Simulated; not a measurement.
This trial cell of Mg2O was written down by chemical analogy (P-3m1, No. 164). Its size is a guess.

```xyz
3
Lattice="3.1000 0.0000 0.0000 -1.5500 2.6847 0.0000 0.0000 0.0000 4.9400" Properties=species:S:1:pos:R:3 pbc="T T T"
Mg    0.0000    1.7898    1.1856
Mg    1.5500    0.8949    3.7544
O     0.0000    0.0000    0.0000
```

Theory: DFT PBE, scalar-relativistic, plane waves, PAW. Cutoff 420 eV, Gaussian smearing, Γ-centred meshes. Cell and atoms relax first on a coarse mesh, the cell is then made exact in the group found at 0.06 to 0.08 Å, and last on a converged mesh; the steps can't lower the symmetry of their start. No spin polarisation.

A guess keeps its type if space group and coordination stay and the shape of the cell changes little (axis ratios within about 15 %, angles within 6°); the volume may change.

**Question.** Will the relaxed cell still be of the starting type?

**Answer.** It keeps its type. The symmetry stays P-3m1 (No. 164). The end has the anti-cadmium iodide type. The volume per atom grows by 1.1 %, from 13.7 to 13.9 Å³. The shortest distance goes from 2.15 Å (Mg–O) to 2.17 Å (Mg–O). The ratio c/a of the conventional cell changes by a factor of 1.02. Counting neighbours within 15 % of an atom's shortest distance, the start has Mg 3, O 6 and the end Mg 3, O 6.

Energies over the elements count from the elements' standard structures at the same level (O₂ as a molecule), with no fitted energy shifts.

**Question.** At what energy does it end?

**Answer.** −1.58 eV/atom.

The last run used a 12×12×8 mesh (in the run's order of axes) for its 3-atom cell and Gaussian smearing of 0.10 eV. Symmetry constrained the relaxation, so the result can be a saddle point. Another cell of the same search, in P-3m1, lies 72 meV/atom lower, so this cell isn't the stable form at this level.

Wall times, where recorded: PBE single point (2 runs, 3 atoms), 8.8 to 9.3 s each; PBE cell relaxation (3 runs, 3 to 6 atoms), 17 to 88 s each. They ran on one thread of Intel Xeon at 2.5 GHz (Skylake/Cascade Lake). Launch command: `dft run input.yaml --threads 1 --pin off --max-ram 2560MiB --backend cpu --events-out ev --progress --plain --runs-dir out`. This isn't a like-for-like benchmark. The hosts were shared, and the program was a development build.
